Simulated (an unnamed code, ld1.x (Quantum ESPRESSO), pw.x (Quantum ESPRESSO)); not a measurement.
**carbon (C): does the PAW potential hold in the solid?**

ld1.x (Quantum ESPRESSO) 7.5 input, shortened:

```
&input
   title='C', zed=6., rel=1, dft='PBE', iswitch=3,
   config='[He] 2s2 2p2 3d-2'
 /
 &inputp
   pseudotype=3, lpaw=.true., tm=.true., lloc=-1, rcloc=1.55,
   nlcc=.false.,
   which_augfun='BESSEL', rmatch_augfun=0.90
 /
5
2S  1  0   2.00   0.00  0.80  0.95  0.0
2S  1  0   0.00   0.85  0.80  0.95  0.0
2P  2  1   2.00   0.00  1.70  2.15  0.0
2P  2  1   0.00   1.60  1.70  2.15  0.0
3D  3  2  -2.00   0.20  1.50  1.95  0.0
 &test
   configts(1)='2s2 2p2'
 /
```

Atomic tests: cutoffs needed: 35 Ry and 45 Ry (the cutoffs (Ry, on a coarse ladder) from which the occupation-weighted sum of valence levels, in a spherical-Bessel basis at the reference potential, stays within 10 and 1 mRy of its value at 400 Ry); ghost test: no extra level below or beside the all-electron valence levels (s, p, d, f tested) (spherical-Bessel basis up to 400 Ry, 20 bohr box); configuration tests: test run stopped at test 2 of 7 (negative rho).

Crystal test: fcc C in pw.x 7.5, no spin, 18³ k-points, Fermi–Dirac smearing 0.01 Ry, cutoffs 55/440 Ry. The reference is all-electron LAPW (unnamed code) with the same functional, mesh and smearing; V0 and B0 come from Birch–Murnaghan fits to the pressures at five volumes. Errors are pseudo minus all-electron; Δ is the rms difference of the E(V) curves that follow from these fits, minima aligned, over ±6 % about the mean V0. Mesh and smearing are coarse, so the numbers serve the comparison and aren't converged zero-temperature values; the lattice is a test structure that the element need not adopt.

```tsv
V (Å³/atom)	P all-electron (GPa)	P pseudo (GPa)
7.083	5.44	-13.38
7.270	1.19	-15.89
7.456	-2.58	-18.05
7.642	-5.94	-19.94
7.829	-8.92	-21.41
```

All-electron: a0 = 3.083 Å (V0 = 7.33 Å³/atom), B0 = 151.8 GPa.

Pseudopotential: mean pressure error (GPa): -15.57. The pressure does not cross zero within the volumes sampled, so no fit is given. This is a poor potential for the solid. Atomic configuration tests: test run stopped at test 2 of 7 (negative rho).

Question: At the middle volume, how do free energy and pressure move when the wave cutoff is lowered (ecutrho held at 440 Ry)?

Answer:

| cutoff (Ry) | shift of F (meV/atom) | shift of P (GPa) |
| --- | --- | --- |
| 25 | +157.2 | -11.49 |
| 33 | +40.8 | +3.20 |
| 44 | +25.1 | +4.69 |

The run at the middle volume (195 k-points, 10 iterations) took about 8.7 s on one core of a shared host (Neoverse-V2, 96 threads, 742 GiB, load 73).
